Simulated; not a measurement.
GePd:

```
Ge Pd
1.0
     3.17167    0.00000    0.00000
     0.00000    3.17167    0.00000
     0.00000    0.00000    3.17167
Ge Pd
1 1
Direct
  0.00000 0.00000 0.00000
  0.50000 0.50000 0.50000
```

The cell was built by a generator and needn't be a form met in nature.

- Program: an electronic-structure code
- Task: relaxation of cell and atoms
- Functional: HF
- Potentials or basis: built-in PAW
- Cutoff: 420 eV (not typed: the program's choice for these potentials)
- k mesh: 4 × 4 × 4
- Occupations: fermi-dirac, width 0.05 eV
- Spin: no spin polarisation

At the start: volume 15.95 Å³/atom.

Task: Where does the relaxation end?

Result: It ends after 6 steps and the volume is 16.20 Å³/atom (+1.6 %); space group Pm-3m (No. 221, to 0.05 Å).

The path:
```tsv
step	energy change (eV)	largest force (eV/Å)	volume (Å³)
1	0.0000	0.0000	31.91
2	0.0035	0.0000	32.71
3	0.0006	0.0000	32.43
4	-0.0043	0.0000	32.43
5	-0.0044	0.0000	32.41
6	-0.0044	0.0000	32.41
```

Final structure:
```
CELL_PARAMETERS angstrom
3.18824 0.00000 0.00000
0.00000 3.18824 0.00000
0.00000 0.00000 3.18824
ATOMIC_POSITIONS crystal
Ge 0.00000 0.00000 0.00000
Pd 0.50000 0.50000 0.50000
```

Caveat: the k mesh is coarse (spacing up to 0.50 Å⁻¹), so the values aren't converged, least of all with exact exchange; the plane-wave basis is chosen anew once the cell has moved, so the energies of steps on either side of that aren't comparable; the pressure holds a Pulay correction of +1.1 GPa for the finite cutoff; the PAW data sets come from PBE, with cores solved anew for the run's functional, which leaves a small shift of forces and pressure.

Timing: the HF cell relaxation behind this (2 atoms in its input) needed 55 s (wall time) on one NVIDIA H100 GPU, with 2 threads of AMD EPYC 7R13 (Zen 3). The host was shared with other jobs. The program was a development build.
